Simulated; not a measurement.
# Zn started on a H site next to a Li vacancy in rocksalt LiH, 63 atoms, charge 0

All numbers below come from DFT, PBEsol, PAW, plane waves.

Command:

```sh
dft run in.yaml --threads 7 --pin off --max-ram 13300MiB --runs-dir r --events-out ev --progress --plain
```

The input less its lattice and atoms:

```yaml
crystal:
  symmetry: { detect: false }
kpoints:
  mp_grid: { grid: [1, 1, 1], shift: [0.25, 0.25, 0.25] }
hamiltonian:
  xc: pbesol
scf:
  occupations: { method: fermi_dirac, width: 0.01 }
relax:
  f_tol: 0.03
  max_steps: 80
  escape_saddle: false
  adjacent_minimum: "off"
output:
  forces: true
  eigenvalues: true
  populations: true
```

Start:

```
H Zn Li
1.0
     7.95994    0.00000    0.00000
     0.00000    7.95994    0.00000
     0.00000    0.00000    7.95994
H Zn Li
31 1 31
Direct
  0.25133 0.00141 0.99605
  0.25458 0.99898 0.49955
  0.25378 0.50079 0.99681
  0.74890 0.00135 0.00105
  0.75089 0.00249 0.49768
  0.75169 0.49868 0.99652
  0.74778 0.50382 0.50213
  0.99900 0.24432 0.00219
  0.00473 0.24729 0.50036
  0.99811 0.74677 0.00147
  0.00095 0.75862 0.49999
  0.50094 0.25019 0.00111
  0.49874 0.24502 0.49845
  0.50177 0.75371 0.00110
  0.50615 0.75019 0.50406
  0.00104 0.99964 0.24649
  0.00089 0.00027 0.75124
  0.00132 0.49825 0.25083
  0.00136 0.50467 0.75363
  0.49520 0.99903 0.24802
  0.50090 0.99752 0.75129
  0.49919 0.49875 0.24948
  0.50076 0.50238 0.75167
  0.25453 0.25168 0.25098
  0.24772 0.25112 0.75473
  0.25354 0.75249 0.24610
  0.25387 0.75004 0.74492
  0.74795 0.24690 0.24795
  0.74869 0.25649 0.74507
  0.74601 0.75376 0.24876
  0.75120 0.75368 0.74895
  0.25063 0.49997 0.50133
  0.99969 0.00131 0.99682
  0.00276 0.99868 0.50521
  0.99905 0.50321 0.99769
  0.49963 0.00028 0.99835
  0.50132 0.99864 0.49800
  0.50375 0.49935 0.00205
  0.49731 0.49658 0.50272
  0.25484 0.24846 0.00263
  0.24919 0.25139 0.49978
  0.24989 0.74775 0.99543
  0.25738 0.75267 0.50006
  0.75383 0.25144 0.00370
  0.74682 0.25180 0.49509
  0.74839 0.75169 0.00071
  0.74824 0.75042 0.50180
  0.25349 0.00175 0.24709
  0.24980 0.99941 0.74593
  0.24961 0.49542 0.24915
  0.24670 0.49882 0.74353
  0.74775 0.00352 0.25219
  0.75072 0.00019 0.75417
  0.75142 0.49686 0.25055
  0.75006 0.50097 0.75106
  0.99705 0.25502 0.24883
  0.99725 0.25259 0.74636
  0.99823 0.75052 0.25158
  0.99930 0.74969 0.75328
  0.50072 0.24894 0.24957
  0.49824 0.24768 0.75064
  0.49972 0.74781 0.24671
  0.50330 0.74889 0.75015
```

Steps:

| step | energy less the first (eV) | largest force component (eV/Å) |
| --- | --- | --- |
| start | 0.000 | 3.638 |
| 1 | -1.737 | 2.572 |
| 2 | -2.844 | 1.663 |
| 3 | -3.226 | 1.472 |
| 4 | -3.595 | 1.347 |
| 5 | -3.937 | 1.111 |
| 6 | -4.200 | 0.746 |
| 7 | -4.355 | 0.300 |
| 8 | -4.388 | 0.077 |
| 9 | -4.389 | 0.036 |
| 10 | -4.391 | 0.017 |

A structure on the way, about -2.84 eV from the start:

```xyz
63
Lattice="7.9599 0.0000 0.0000 0.0000 7.9599 0.0000 0.0000 0.0000 7.9599" Properties=species:S:1:pos:R:3 pbc="T T T"
H     2.0011    7.9563    7.9487
H     2.0339    0.0018    3.9736
H     2.0292    3.9837    7.9561
H     5.9723    7.9566    0.0113
H     5.9846    0.0067    3.9950
H     5.9798    3.9822    7.9506
H     5.8238    3.9895    3.9738
H     0.0423    1.9745    7.9486
H     0.0884    1.9137    3.9759
H     0.0201    5.9636    0.0136
H     0.0963    6.0582    3.9865
H     3.9865    2.0075    7.9459
H     3.9248    1.9951    3.9801
H     3.9645    5.9763    0.0081
H     3.9228    5.9661    3.9874
H     0.0180    0.0035    1.9890
H     0.0261    0.0142    5.9637
H     0.0946    3.9969    1.9039
H     0.0850    3.9714    6.0572
H     3.9768    0.0003    1.9870
H     3.9793    0.0047    5.9577
H     3.9220    3.9819    1.9929
H     3.9256    3.9729    5.9569
H     1.9838    2.0357    2.0382
H     1.9738    2.0336    5.9233
H     1.9782    5.9371    2.0225
H     1.9976    5.9263    5.9148
H     5.9947    2.0013    1.9826
H     5.9725    2.0099    5.9437
H     5.9893    5.9540    1.9969
H     5.9908    5.9718    5.9444
Zn    1.6903    3.9676    4.0091
Li    0.0067    7.9484    0.0001
Li    7.9440    0.0073    3.9715
Li    7.9487    3.9691    0.0087
Li    3.9909    0.0121    7.9540
Li    4.0317    0.0071    3.9759
Li    4.0207    3.9892    0.0008
Li    4.0525    3.9784    3.9834
Li    1.9960    1.9782    7.9568
Li    1.9383    1.7068    3.9832
Li    1.9790    5.9833    7.9521
Li    1.9322    6.2469    3.9721
Li    6.0029    2.0037    7.9372
Li    6.0155    2.0633    3.9658
Li    5.9864    5.9570    7.9533
Li    6.0114    5.9199    3.9712
Li    1.9842    0.0068    1.9571
Li    1.9906    0.0047    5.9828
Li    1.9364    3.9835    1.7167
Li    1.9340    3.9817    6.2379
Li    5.9898    0.0001    2.0100
Li    5.9926    0.0146    5.9675
Li    6.0195    3.9861    2.0550
Li    6.0179    3.9915    5.9085
Li    0.0261    2.0468    2.0376
Li    0.0050    2.0435    5.9142
Li    0.0208    5.9267    2.0499
Li    0.0230    5.9259    5.9176
Li    3.9819    2.0118    2.0004
Li    3.9755    2.0075    5.9480
Li    3.9801    5.9488    2.0186
Li    3.9908    5.9478    5.9577
```

End:

```
H Zn Li
1.0
     7.95994    0.00000    0.00000
     0.00000    7.95994    0.00000
     0.00000    0.00000    7.95994
H Zn Li
31 1 31
Direct
  0.25268 0.00018 0.99948
  0.25228 0.99947 0.49944
  0.25222 0.50008 0.99912
  0.75337 0.00079 0.00005
  0.75436 0.00009 0.49971
  0.75436 0.50045 0.99954
  0.75332 0.50062 0.49990
  0.00312 0.25133 0.00022
  0.00093 0.25438 0.49988
  0.00298 0.74948 0.99974
  0.00157 0.74557 0.49957
  0.50312 0.25082 0.99994
  0.50240 0.24967 0.49981
  0.50322 0.74997 0.99980
  0.50236 0.74975 0.49995
  0.00313 0.00088 0.25058
  0.00299 0.00052 0.74874
  0.00112 0.50058 0.25394
  0.00144 0.50037 0.74506
  0.50314 0.00060 0.25013
  0.50320 0.00050 0.74929
  0.50230 0.50046 0.24926
  0.50244 0.50062 0.74933
  0.25240 0.25001 0.24941
  0.25219 0.24929 0.75045
  0.25217 0.75115 0.24848
  0.25200 0.75103 0.75037
  0.75336 0.25165 0.25086
  0.75321 0.25163 0.74914
  0.75314 0.74989 0.25083
  0.75365 0.75003 0.74921
  0.06652 0.49946 0.49928
  0.00244 0.00044 0.99976
  0.00200 0.00033 0.49979
  0.00199 0.50045 0.99969
  0.50366 0.00036 0.99971
  0.50569 0.00042 0.49958
  0.50570 0.50025 0.99978
  0.50222 0.50047 0.49969
  0.25329 0.24945 0.99964
  0.25745 0.24381 0.49961
  0.25285 0.75122 0.99951
  0.25665 0.75675 0.49999
  0.75370 0.25133 0.99990
  0.75463 0.25400 0.49969
  0.75357 0.74959 0.99977
  0.75451 0.74677 0.49940
  0.25327 0.00024 0.24882
  0.25288 0.00014 0.75054
  0.25723 0.50031 0.24313
  0.25684 0.50052 0.75620
  0.75367 0.00057 0.25064
  0.75360 0.00046 0.74889
  0.75464 0.50031 0.25333
  0.75449 0.50004 0.74608
  0.00506 0.25128 0.25063
  0.00475 0.25091 0.74930
  0.00474 0.75001 0.25022
  0.00415 0.74956 0.74891
  0.50345 0.25089 0.25024
  0.50317 0.25067 0.74899
  0.50313 0.74961 0.25004
  0.50347 0.74950 0.74883
```

Self-consistency was reached.

Time: 21 s of wall time on 7 threads of a Neoverse-V2 processor, on a host shared with other runs; peak host memory 0.88 GiB.

Task: How much energy did the relaxation gain, and which atom moved most?

Result: 4.39 eV in 10 steps, from a start with small random displacements; atom 32 (Zn) moved 1.47 Å, the median atom 0.04 Å (drift of the whole cell removed).

The one k point has no symmetry partners, which can distort the end along one axis.
